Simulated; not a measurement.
# Trial structures of Sm₂C₃: starts and ends

Computed with DFT PBE, scalar-relativistic, plane waves, PAW, and for the lanthanide a 4f-in-core norm-conserving potential. All cells share a 690 eV cutoff and Γ-centred k meshes spaced at most about 0.3 Å⁻¹ (about 0.25 or finer for metals, 2π included). No spin polarisation in the final relaxations.

Each guess was relaxed in cell and atoms at zero pressure, within the symmetry of its start. These are static total energies at zero pressure. Coordination counts C atoms around Sm (those within 1.25 times the shortest such distance or 1.15 times the sum of covalent radii, 1.27 where that leaves under three; a plus sign parts nearer from farther groups).

```tsv
guess	made from	start group	V start (Å³/atom)	end group	V end (Å³/atom)	coordination at the end	gap on mesh (eV)	E over the lowest end (meV/atom)
1	random cell	P4/mmm	22.6	P4/mmm	19.1	Sm 4	0	0
2	Si2Rh3 type	P-3m1	18.2	P-3m1	16.5	Sm 8	0	997
3	random cell	P6/mmm	20.9	P6/mmm	17.1	Sm 1+6	0	1233
4	random cell	I4/mmm	22.7	?	?	?	?	?
```

Guess 4 as it starts:

```xyz
5
Lattice="-2.6903 2.6903 3.9208 2.6903 -2.6903 3.9208 2.6903 2.6903 -3.9208" Properties=species:S:1:pos:R:3 pbc="T T T"
Sm    0.0000    2.6903    0.0000
Sm    2.6903    0.0000    0.0000
C     0.0000    0.0000    5.5903
C     0.0000    0.0000    2.2512
C     0.0000    0.0000    0.0000
```

Question: Predict the end of this guess and its energy over the lowest end.

Answer: It ends in space group I4/mmm (No. 139), with a = 4.941 Å, c = 6.142 Å, 15.0 Å³/atom and no gap. It lies 58 meV/atom over the lowest end, above guess 1 and below guess 2. Counting C atoms around Sm, this end has Sm 2+8 and the lowest (guess 1) has Sm 4. This end and the lowest (guess 1) both hold C–C units of three or more atoms.

```
Sm C
1.0
    -2.47041    2.47041    3.07104
     2.47041   -2.47041    3.07104
     2.47041    2.47041   -3.07104
Sm C
2 3
Direct
  0.50000 0.00000 0.50000
  0.00000 0.50000 0.50000
  0.77847 0.77847 0.00000
  0.22153 0.22153 0.00000
  0.00000 0.00000 0.00000
```

Formation energies are uncorrected and refer to the elements' standard structures at the same level.

Question: Is the lowest end bound against the elements?

Answer: No: its formation energy is +0.09 eV/atom. The separate elements lie lower, so it is unstable against them.

The reference form of C is held partly by dispersion forces, which this level lacks. Cells relaxed within their symmetry can be saddle points. A lower structure may well exist outside this small set. Some structure types and database cells were kept out of the candidates from the start, so a known form may be missing.

The lanthanide is trivalent by construction, without f bands, f moments or other valences. The reference runs of the other elements, and any phases without the lanthanide, used 420 eV, which shifts energies against them by under 10 meV/atom. The lanthanide's reference is the lowest of its hcp, dhcp and fcc cells.

Run times: 4 of the runs behind this (PBE cell relaxation; inputs of 5 atoms) took 4.7 to 9.4 min of wall time each, on one thread of Intel Xeon at 2.5 GHz (Skylake/Cascade Lake). Launch command: `dft run input.yaml --threads 1 --pin off --max-ram 2560MiB --backend cpu --events-out ev --progress --plain --runs-dir out`. The hosts were shared, and the program was a development build.
